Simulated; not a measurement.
**Equation of state of FeAs**

```cif
data_structure
_symmetry_space_group_name_H-M 'Fm-3m'
_symmetry_Int_Tables_number 225
_cell_length_a 4.9828
_cell_length_b 4.9828
_cell_length_c 4.9828
_cell_angle_alpha 90.000
_cell_angle_beta 90.000
_cell_angle_gamma 90.000
_cell_volume 123.71
loop_
_atom_site_label
_atom_site_type_symbol
_atom_site_symmetry_multiplicity
_atom_site_Wyckoff_symbol
_atom_site_fract_x
_atom_site_fract_y
_atom_site_fract_z
_atom_site_occupancy
Fe1 Fe 4 a 0.00000 0.00000 0.00000 1
As1 As 4 b 0.50000 0.00000 0.00000 1
```

The runs use the primitive cell with vectors (0.000, 2.491, 2.491), (2.491, 0.000, 2.491), (2.491, 2.491, 0.000) Å, to which the k mesh refers.

The structure comes from a relaxation in the same program, started in the rocksalt type, and has space group Fm-3m. Whether it is a known phase or the ground state wasn't checked.

Other magnetic orders may lie lower; this is the state that the run reached.

Methods: DFT, PBE, all-electron LAPW, scalar-relativistic; DFT, PBE, PAW with the program's default frozen-core files, scalar-relativistic.

For LAPW: a Γ-centred 15×15×15 k mesh, Fermi–Dirac smearing of 0.05 eV, basis error target 1 meV/atom, spin-polarised from start moments Fe1 3 μB. PAW takes a cutoff of 420 eV at this cell. The runs share mesh, smearing and spin set-up. Plane-wave (PAW) pressures include the program's estimate of the Pulay term.

The cell above is scaled evenly, with fractional coordinates and shape held.

(1) Estimate the equilibrium volume and bulk modulus that all-electron LAPW gives for this fixed shape.

## Answers

(1) V0 = 15.47 Å³/atom, B0 = 88 GPa, B0′ = 4.9, from a third-order Birch–Murnaghan fit to these pressures:
```csv
V/V(cell),V (Å³/atom),"P, LAPW (GPa)","P, PAW (GPa)","moment, LAPW (μB)"
0.9405,14.544,6.26,6.23,2.14
0.9700,15.000,2.85,2.84,2.28
1.0000,15.464,0.02,0.01,2.41
1.0300,15.928,-2.39,-2.40,2.54
1.0600,16.392,-4.43,-4.43,2.66
```

Timing: 10 timed runs behind this (inputs of 2 atoms) needed 19 to 97 s of wall time each (median 69 s), on one thread (processor not recorded). The program was a development build.
